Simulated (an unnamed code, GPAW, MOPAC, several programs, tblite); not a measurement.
# SrFBr (Janus 1T monolayer) from semi-empirical methods to plane-wave DFT

SrFBr as a Janus 1T monolayer, relaxed with r2SCAN in the unnamed code, was computed with several methods. The sheet's in-plane cell has a = 4.111 Å, b = 4.111 Å (γ = 120.0°), and its outermost atoms lie 2.65 Å apart along the normal. Around Sr lie 3 F at 2.52 Å and 3 Br at 2.98 Å; around F lie 3 Sr at 2.52 Å; around Br lie 3 Sr at 2.98 Å. Computed, not measured; no magnetism was allowed, and whether the structure is a known phase isn't checked.

```yaml
crystal:
  lattice:
    - [4.11052, 0.00000, 0.00000]
    - [-2.05526, 3.55981, 0.00000]
    - [0.00000, 0.00000, 30.24111]
  atoms:
    - { symbol: Sr, position: [0.00000, 0.00000, 0.30833] }
    - { symbol: F, position: [0.33333, 0.66667, 0.33604] }
    - { symbol: Br, position: [0.66667, 0.33333, 0.24846] }
```
The sheet repeats along a and b alone.

Gaps and times are for a single point on this cell. Times are rough, from shared hosts (Arm Neoverse V1), and each method has its own mesh and cell size. GFN1-xTB (tblite): levels, charges or heat of formation failed a check of plausibility, so no values are given. PM6 (MOPAC), PM7 (MOPAC), GFN1-xTB (tblite), GFN2-xTB (tblite) treat a cluster of cells at its zone centre, which samples few k points: where these miss a band edge, the gap comes out too large for that reason alone. Gaps from k meshes are read at a limited set of points (mesh, symmetry points, PBE's band edges), so each method's own least gap may be somewhat smaller. xTB and the PM methods were fitted mostly to molecules, and can miss a solid's gap by electronvolts. Minimal bases can be far off for gaps. GLLB-SC's gap includes the derivative discontinuity. d marks a direct gap, i an indirect one (no mark: not told apart), a dash a value that wasn't computed or didn't pass its checks.

```tsv
method	kind	gap (eV)	atoms computed	processor time
PM6 (MOPAC)	semi-empirical	9.89	27	–
PM7 (MOPAC)	semi-empirical	8.47	27	–
GFN1-xTB (tblite)	tight binding	–	27	–
GFN2-xTB (tblite)	tight binding	3.29	27	–
light PBE (260 eV and a coarse mesh)	light plane-wave	3.82 d	3	4.4 s
PBE/single zeta (GPAW)	small basis	3.95 d	3	–
PBE	semilocal	3.84 d	3	26 s
GLLB-SC (GPAW)	model potential	8.96	3	–
r2SCAN	semilocal	4.47 d	3	70 s
```

Against r2SCAN (4.47 eV) and with closed or daggered gaps left aside, the nearest gap at the points sampled is that of PBE/single zeta (GPAW) (-0.52 eV) and the farthest that of PM6 (MOPAC) (+5.42 eV). r2SCAN is only a yardstick of convenience: semilocal gaps usually lie below measured ones, which GLLB-SC and hybrids aim to mend.

The runs are scalar-relativistic, without spin-orbit coupling.
